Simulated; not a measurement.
## What a trial cell of GePt₃ relaxes into

Computed with an electronic-structure code, DFT PBE, scalar-relativistic, plane waves, PAW. Cutoff 420 eV, Γ-centred k mesh, Gaussian smearing, no spin polarisation in the final step.

The start puts GePt₃ on the BiF3 (D0_3) structure type (Fm-3m, No. 225), with Ge in place of Bi, Pt in place of F, at a guessed volume.

```
CELL_PARAMETERS angstrom
0.00000 3.19906 3.19906
3.19906 0.00000 3.19906
3.19906 3.19906 0.00000
ATOMIC_POSITIONS crystal
Ge 0.00000 0.00000 0.00000
Pt 0.50000 0.50000 0.50000
Pt 0.25000 0.25000 0.25000
Pt 0.75000 0.75000 0.75000
```

Cell and atoms relax at zero pressure; the relaxation can't lower the symmetry of the start. After a coarse first stage the cell is made exact in the group found at 0.06 Å.

Energies over the elements count from the elements' standard structures at the same level, with no empirical corrections.

Problem. What does it relax into?

Solution. It keeps Fm-3m (No. 225). The result has the BiF3 (D0_3) structure. Conventional cell: a = 6.329 Å. Ge has 8 Pt at 2.74 Å and 6 Pt at 3.16 Å; Pt on Wyckoff site b (1 atom of the primitive cell) is coordinated by 8 Pt at 2.74 Å and 6 Ge at 3.16 Å; Pt on Wyckoff site c (2 atoms of the primitive cell) has 4 Ge at 2.74 Å, 4 Pt at 2.74 Å and 6 Pt at 3.16 Å.

```
Ge Pt
1.0
     0.00000    3.16442    3.16442
     3.16442    0.00000    3.16442
     3.16442    3.16442    0.00000
Ge Pt
1 3
Direct
  0.00000 0.00000 0.00000
  0.50000 0.50000 0.50000
  0.25000 0.25000 0.25000
  0.75000 0.75000 0.75000
```

Problem. What are its volume, energy, density and gap?

Solution. The volume per atom is 15.84 Å³. The density is 17.24 g/cm³ and the energy over the elements is -0.08 eV/atom. The gap on the 12×12×12 mesh is 0 eV (a metal).

The final run used a 12×12×12 mesh on its 4-atom cell and 0.10 eV smearing. The k mesh leaves about 4 meV/atom of noise in metals. Spin–orbit coupling is left out. Symmetry constrained the relaxation, so the result can be a saddle point.

Cost: 3 runs of about 0.29 core-minutes in all, on Intel Xeon 6975P-C (Granite Rapids) (shared hosts).